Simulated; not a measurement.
**zincblende-structured GdBi**

Method: r²SCAN, scalar-relativistic; collinear spin; PAW, 500 eV, 8×8×4 k-mesh, Gaussian smearing of 0.05 eV; PAW files: the program's generated set soft_2.

```
CELL_PARAMETERS angstrom
0.00000 3.55654 3.55654
7.11309 3.55654 3.55654
7.11309 7.11309 0.00000
ATOMIC_POSITIONS crystal
Gd 0.00000 0.00000 0.00000
Bi 0.25000 0.25000 0.00000
Gd 0.00000 0.00000 0.50000
Bi 0.25000 0.25000 0.50000
```

This is a trial structure: such lanthanide and actinide compounds mostly take the rock-salt structure.

Magnetic state: antiferromagnetic, site spin moments Gd 7.12, -7.12 μB.

The cell has space group F-43m (read at 0.01 Å). In it the stress is 0.05, -0.03, -0.03, 0.00, 0.00, 0.00 GPa, so the shape isn't fully relaxed, and the largest force component 0.000 eV/Å. Each change below starts from this cell, without further relaxation. Stress is in GPa, positive in compression, in the order xx, yy, zz, yz, xz, xy; energies are counted from the cell above.

**Question.** One atom was moved along a Cartesian axis, and these forces appeared. Which atom, and about how far?
```
atom  Fx (eV/Å)     Fy     Fz
 Gd1      0.272  0.000  0.000
 Bi2     -0.659  0.000  0.000
 Gd3      0.302  0.000  0.000
 Bi4      0.085  0.000  0.000
```

**Answer.** Atom 2 (Bi) is moved by 0.12 Å along x; the energy changes by 39.6 meV per cell.

**Question.** What stress follows from an engineering strain of 3 % in yy, atoms carried along?

**Answer.** -0.89, -1.15, -0.96, 0.00, 0.00, 0.00 GPa; the energy changes by 19.8 meV per cell. The gap on the mesh goes from 1.42 eV to 1.40 eV.
The change of the stress over the strain gives a clamped-atom stiffness of about 37 GPa for this component, a secant value that lies under the elastic constant in tension and over it in compression, by several per cent for each per cent of strain.
In a harmonic crystal the energy would rise by V(½Cε² − σ₀ε), with σ₀ the stress of the unstrained cell, = 19.8 meV, which matches.

Semilocal functionals without a U place occupied f levels too high and empty ones too low, so gaps that touch them come out too small. No spin–orbit coupling, a notable omission for heavy elements. The run wasn't fully tested for a lower electronic state. Site moments are of spin, integrated over atomic spheres.

Time and hardware: 3 timed runs behind this (inputs of 4 atoms) needed 66 s to 4.3 min of wall time each, on 2 threads of AMD EPYC 7R13 (Zen 3). Launch command: `dft run input.yaml --threads 2 --pin off --max-ram 2662MiB --backend cpu --events-out ev --progress --plain --runs-dir out`. The hosts were shared, and the program was a development build.
